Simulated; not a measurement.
# RbCl: the cell at several levels of theory

One table from this session's results is given with a row withheld; the runs are named, their logs left out.

Program: an electronic-structure code. PAW datasets, plane waves, zero pressure. Note: simulated data, non-magnetic, for a generated structure that need not be the stable one.

## The structure to begin with

The symmetry is Pm-3m (No. 221, cubic); conventional cell a = 3.927 Å, 30.27 Å³ an atom. Near Rb stand 8 Cl at 3.40 Å; near Cl stand 8 Rb at 3.40 Å.

Coordinates:

```cif
data_structure
_symmetry_space_group_name_H-M 'P 1'
_symmetry_Int_Tables_number 1
_cell_length_a 3.9267
_cell_length_b 3.9267
_cell_length_c 3.9267
_cell_angle_alpha 90.000
_cell_angle_beta 90.000
_cell_angle_gamma 90.000
_cell_volume 60.55
loop_
_atom_site_label
_atom_site_type_symbol
_atom_site_fract_x
_atom_site_fract_y
_atom_site_fract_z
_atom_site_occupancy
Rb1 Rb 0.00000 0.00000 0.00000 1
Cl1 Cl 0.50000 0.50000 0.50000 1
```

Set-up of the first run:

input.yaml

```yaml
crystal:
  lattice:
    - [3.9267000542, 0.0, 0.0]
    - [0.0, 3.9267000542, 0.0]
    - [0.0, 0.0, 3.9267000542]
  atoms:
    - { symbol: Rb, position: [0.0, 0.0, 0.0] }
    - { symbol: Cl, position: [0.5, 0.5, 0.5] }
kpoints:
  mp_grid: { grid: [6, 6, 6] }
hamiltonian:
  xc: pbe
scf:
  occupations: { method: fermi_dirac, width: 0.02 }
relax:
  f_tol: 0.005
  cell: {}
```

Among the steps run: Relaxation with PBE; r2SCAN: cell and atoms; PBEsol: cell and atoms; Relaxation with LDA; HSE06: cell and atoms.

One of the session's tables, all rows but one given; the rest of the session is left out.

```
 level  a (Å)  volume (Å³/atom)
   PBE  4.001            32.036
r2SCAN  3.932            30.406
PBEsol      ?                 ?
   LDA  3.786            27.125
 HSE06  3.970            31.287
```

Estimate the missing values for PBEsol.

As computed: a (Å): 3.889; volume (Å³/atom): 29.402. In the column «a (Å)» it lies between LDA (3.786) and r2SCAN (3.932).

What this shows: From the start to the first minimum the volume moved by +5.8 %. The volume runs from LDA (least) to PBE (most), a spread of 18.1 %, or 5.7 % in length if all axes shared it alike. The meshes differ: PBE 6×6×6, r2SCAN 6×6×6, PBEsol 6×6×6, LDA 6×6×6, HSE06 4×4×4.

Wall time of the runs with 2 atoms in the input: LDA relaxation, 2.8 s; PBEsol relaxation, 3.8 s; PBE relaxation, 4.4 s; r2SCAN relaxation, 9.3 s; HSE06 relaxation, 35 s. They ran on 2 threads (processor not recorded). This isn't a like-for-like benchmark. The program was a development build.
